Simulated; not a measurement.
**Relaxing Sb₃Ru**

The calculation used an electronic-structure code, DFT PBE, scalar-relativistic, plane waves, PAW. Cutoff 420 eV, Γ-centred k mesh, Gaussian smearing, no spin polarisation in the final step.

The start puts Sb₃Ru on the A15 structure type (Pm-3n, No. 223), with Ru in place of Si, Sb in place of Cr, at a guessed volume.

```xyz
8
Lattice="5.8496 0.0000 0.0000 0.0000 5.8496 0.0000 0.0000 0.0000 5.8496" Properties=species:S:1:pos:R:3 pbc="T T T"
Sb    0.0000    2.9248    1.4624
Sb    0.0000    2.9248    4.3872
Sb    1.4624    0.0000    2.9248
Sb    4.3872    0.0000    2.9248
Sb    2.9248    4.3872    0.0000
Sb    2.9248    1.4624    0.0000
Ru    0.0000    0.0000    0.0000
Ru    2.9248    2.9248    2.9248
```

Cell and atoms relax at zero pressure; the relaxation can't lower the symmetry of the start. After a coarse first stage the cell is made exact in the group found at 0.06 Å.

The zero of energy is the elements' standard structures at the same level; no fitted shifts are applied.

(1) Describe the relaxed structure.

(2) What are its volume, energy, density and gap?

Answers

(1) It keeps Pm-3n (No. 223). The result has the A15 structure. Conventional cell: a = 5.680 Å. Sb has 2 Sb at 2.84 Å, 4 Ru at 3.18 Å and 8 Sb at 3.48 Å; Ru has 12 Sb at 3.18 Å.

```
Sb Ru
1.0
     5.68033    0.00000    0.00000
     0.00000    5.68033    0.00000
     0.00000    0.00000    5.68033
Sb Ru
6 2
Direct
  0.00000 0.50000 0.25000
  0.00000 0.50000 0.75000
  0.25000 0.00000 0.50000
  0.75000 0.00000 0.50000
  0.50000 0.75000 0.00000
  0.50000 0.25000 0.00000
  0.00000 0.00000 0.00000
  0.50000 0.50000 0.50000
```

(2) The volume per atom is 22.91 Å³. The density is 8.45 g/cm³. The energy over the elements is 0.54 eV/atom and the gap on the 8×8×8 mesh is 0 eV (a metal).

The final run used a 8×8×8 mesh on its 8-atom cell and 0.10 eV smearing. The k mesh leaves about 4 meV/atom of noise in metals. Spin–orbit coupling is left out. Symmetry constrained the relaxation, so the result can be a saddle point.

Cost: 3 runs of about 3.3 core-minutes in all, on Arm Neoverse V1 (shared hosts).